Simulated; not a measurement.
**SrZrN2 (ordering on rocksalt): gap against strain (isotropic on every length)**

SrZrN2, ordered on the rocksalt lattice (R-3m) with 4 atoms a cell, relaxed with r2SCAN in a plane-wave code, then strained (isotropic on every length; changes of length per length, axes as in the cell below) with the atoms relaxed again within the symmetry that is left. The symmetry is R-3m (No. 166, trigonal); conventional cell a = 3.373 Å, c = 17.750 Å, 14.57 Å³ an atom. Around Sr lie 6 N at 2.63 Å; around Zr lie 6 N at 2.28 Å; around N lie 3 Zr at 2.28 Å and 3 Sr at 2.63 Å. No spin polarisation and no zero-point or thermal motion; the cell was built from a prototype and may be hypothetical.

```yaml
crystal:
  lattice:
    - [1.68648, 0.97369, 5.91670]
    - [-1.68648, 0.97369, 5.91670]
    - [0.00000, -1.94738, 5.91670]
  atoms:
    - { symbol: Sr, position: [0.00000, 0.00000, 0.00000] }
    - { symbol: Zr, position: [0.50000, 0.50000, 0.50000] }
    - { symbol: N, position: [0.23346, 0.23346, 0.23346] }
    - { symbol: N, position: [0.76654, 0.76654, 0.76654] }
```

Gaps are the least over each mesh (r2SCAN 8×8×8, HSE06 6×6×6 when unstrained) and the special points, which keep their unstrained names; stress is the change from the unstrained cell, compression positive.

```tsv
strain (%)	gap, r2SCAN (eV)	gap, HSE06 (eV)	edges, HSE06	mean stress, r2SCAN (GPa)	energy rise, r2SCAN (meV/atom)
0.0	0.630	1.172	Γ → F	0.00	0.0
+0.5	0.649	1.190	Γ → F	-2.34	1.6
+1.26	0.676	1.215	Γ → F	-5.61	10.1
+2.0	0.699	1.237	Γ → F	-8.46	24.8
```

Problem. Estimate the row for a strain of +5.0 %.

Solution.
```tsv
strain (%)	gap, r2SCAN (eV)	gap, HSE06 (eV)	edges, HSE06	mean stress, r2SCAN (GPa)	energy rise, r2SCAN (meV/atom)
+5.0	0.770	1.299	Γ → F	-17.26	141.1
```

Wall times with 4 atoms in the input: r2SCAN single point (5 runs), 2.8 to 28 s each; HSE06 single point (5 runs), 58 s to 9.1 min each. They ran on 2 to 4 threads of Intel Xeon 6975P-C (Granite Rapids), where recorded. Launch command of the longest: `dft run input.yaml --threads 2 --pin off --max-ram 2211MiB --backend cpu --events-out ev --progress --plain --runs-dir out`. This isn't a like-for-like benchmark. Some hosts were shared with other jobs. The program was a development build.
